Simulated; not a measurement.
Level of theory: DFT PBE, scalar-relativistic, plane waves, PAW. Settings: cutoff 420 eV, Γ-centred meshes spaced at most about 0.3 Å⁻¹ (2π included), Gaussian smearing. No spin polarisation in the final relaxations.

Temperature and zero-point effects are left out.

Two forms of Sn3GeO4 were relaxed alike.

A. Space group Cm (No. 8), monoclinic, a = 7.882 Å, b = 7.451 Å, c = 5.127 Å, β = 91.0°. Sn on a site of symmetry 1 is surrounded by 1 O at 2.12 Å and 3 O at 2.28–2.34 Å; Sn on a site of symmetry m is surrounded by 2 O at 2.10–2.17 Å and 2 O at 2.47 Å; Ge has 3 O at 1.95–2.00 Å; O on a site of symmetry m is surrounded by 3 Sn at 2.10–2.12 Å; O on a second site of symmetry m is surrounded by 1 Ge at 2.00 Å, 1 Sn at 2.17 Å and 2 Sn at 2.32 Å; 1 more site not described.

B. Space group P4mm (No. 99), tetragonal, a = 3.811 Å, c = 9.898 Å. Sn on its first site has 4 O at 2.24 Å; around Sn on its second site lie 4 O at 2.24 Å; Sn on its third site is surrounded by 4 O at 2.24 Å; Ge is surrounded by 4 O at 2.14 Å; around O on its first site lie 4 Sn at 2.24 Å and 4 O at 2.69 Å; 1 more site not described.

Question: Which would you expect to be lower, and how large is the difference?

Answer: A is lower, by 15 meV/atom. A has space group Cm (No. 8), 18.8 Å³/atom and a gap of 0.56 eV on its mesh; B has space group P4mm (No. 99), 18.0 Å³/atom and a gap of 0.80 eV. Counting O atoms around Ge and Sn (those within 1.25 times the shortest such distance or 1.15 times the sum of covalent radii; a plus sign parts nearer from farther groups; a slash parts the counts of unlike sites), A has Sn 2+2/4, Ge 3 and B has Sn 4, Ge 4. Both come from invented guesses.

No dispersion correction is applied, so the spacing and binding between layers, chains or molecules are poorly described (Cm, P4mm), and this can change margins and order among such cells. Kohn–Sham gaps at this level usually fall short of measured ones. Cells relaxed within their symmetry can be saddle points.

Timing: of two of the runs behind this (PBE cell relaxation; inputs of 8 atoms), the shorter needed 2.9 min of wall time and the longer 9.8 min, on one thread of Arm Neoverse V2. Launch command: `dft run input.yaml --threads 1 --pin off --max-ram 2560MiB --backend cpu --events-out ev --progress --plain --runs-dir out`. The hosts were shared with other jobs. The program was a development build.
